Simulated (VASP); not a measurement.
# Ba: self-consistent run

Ba, P4/mmm (no. 123), 1 atom in the cell. LDA; PAW potentials Ba_sv (LDA set).

What the run is for: stress.

## Input

INCAR:
```
SYSTEM = Ba
ALGO     = Normal         ! electronic algorithm
EDIFF    = 1E-8           ! SCF threshold, eV
ENCUT    = 600            ! plane-wave cutoff, eV
GGA      = CA             ! functional
GGA_COMPAT= .False.      
ISIF     = 2              ! what is computed and relaxed
ISMEAR   = 1              ! smearing method
LASPH    = .True.         ! aspherical terms in the spheres
LCHARG   = .False.        ! write CHGCAR
LREAL    = .False.        ! projectors in reciprocal space
LWAVE    = .False.        ! write WAVECAR
NBANDS   = 23             ! bands
NELM     = 120            ! most SCF steps
PREC     = Accurate       ! precision mode
SIGMA    = 0.05           ! smearing width, eV
```

KPOINTS:
```
Automatic mesh
0
Gamma
  13 13 13
  0 0 0
```

POSCAR:
```
Ba
1.0
    3.9177175405      0.0000000000      0.0000000000
    0.0000000000      3.9177175405      0.0000000000
    0.0000000000      0.0000000000      3.9764833036
Ba
1
Direct
    0.0000000000      0.0000000000      0.0000000000
```

Commands:
```
cat potpaw_LDA.64/Ba_sv/POTCAR > POTCAR
mpirun -np 1 vasp_std > vasp.out
```

## Result

- Pressure (GPa): -1.11
- Gap on the mesh (eV): 0.000
- Fermi level (eV): 1.409

VASP 6.6.1 took 332 s on 1 core (AMD EPYC 7R43 (Zen 3)), a shared host.
